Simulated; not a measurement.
Computed with DFT PBE, scalar-relativistic, plane waves, PAW. Settings: cutoff 420 eV, Γ-centred meshes spaced at most about 0.3 Å⁻¹, and about 0.25 Å⁻¹ or finer for metals (2π included), Gaussian smearing. No spin polarisation.

Each guess is relaxed in cell and atoms at zero pressure, on a coarse mesh first where it starts far from rest and then on a converged one. The steps can't lower the symmetry of the start, but it can rise. Energies are static (0 K, no zero-point motion).

Two unrelaxed guesses for Ga2BSb3:

Guess 1.

```
Ga B Sb
1.0
     4.47623    0.00000    0.00000
    -2.23812    3.87653    0.00000
     0.00000    0.00000    9.03486
Ga B Sb
2 1 3
Cartesian
  2.2381 1.2922 2.2534
  2.2381 1.2922 6.7815
  0.0000 0.0000 0.0000
  0.0000 0.0000 4.5174
  0.0000 2.5844 0.0000
  0.0000 2.5844 4.5174
```

Guess 2.

```
Ga B Sb
1.0
     4.11255    0.00000    0.00000
     0.00000    4.11255    0.00000
     0.00000    0.00000    8.43266
Ga B Sb
2 1 3
Direct
  0.50000 0.50000 0.80508
  0.50000 0.50000 0.19492
  0.00000 0.00000 0.50000
  0.00000 0.00000 0.00000
  0.00000 0.00000 0.27540
  0.00000 0.00000 0.72460
```

Problem. Do they relax into the same structure? If not, which is lower?

Solution. No. Guess 2 ends lower, by 128 meV/atom. Guess 1: P-6m2 at 26.1 Å³/atom → P-6m2 at 22.6 Å³/atom; Guess 2: P4/mmm at 23.8 Å³/atom → P4/mmm at 25.3 Å³/atom. The shortest distance is 2.76 Å (Ga–Ga) in the end of guess 1 and 2.17 Å (B–Sb) in the end of guess 2. The end of guess 1 holds Sb–Sb bonds in all directions (shortest 2.96 Å); in the end of guess 2 the shortest Sb–Sb distance is 3.18 Å, near bonding range too. End of guess 1. Conventional cell: a = 5.132 Å, c = 5.951 Å. Ga has 1 Ga at 2.76 Å, 1 Ga at 3.19 Å, 3 B at 3.27 Å and 9 Sb at 3.27–3.37 Å; B has 5 Sb at 2.96–2.98 Å and 6 Ga at 3.27 Å; Sb on its first site is surrounded by 3 Sb at 2.96 Å, 2 B at 2.98 Å and 6 Ga at 3.37 Å; 2 more sites not described. End of guess 2. Conventional cell: a = 3.178 Å, c = 15.033 Å. Ga is surrounded by 4 Ga at 3.18 Å, 4 Sb at 3.22 Å and 4 Sb at 3.79 Å; around B lie 2 Sb at 2.17 Å; around Sb on a site of symmetry 4/mmm lie 4 Sb at 3.18 Å and 8 Ga at 3.22 Å; 1 more site not described.

Ends held by symmetry can be saddle points. Neither end is the lowest form computed: that has Ga and B ordered on zinc blende sites, space group I-4m2 (No. 119) and lies 0.41 eV/atom below the better end. Even the lowest of the cells shown lies +0.55 eV/atom against the elements. No dispersion correction is applied, so the spacing and binding between layers, chains or molecules are poorly described (P4/mmm), and this can change margins and order among such cells. Spin–orbit coupling, which can matter for Sb, is left out. Some structure types and database cells were kept out of the candidates from the start, so a known form may be missing.
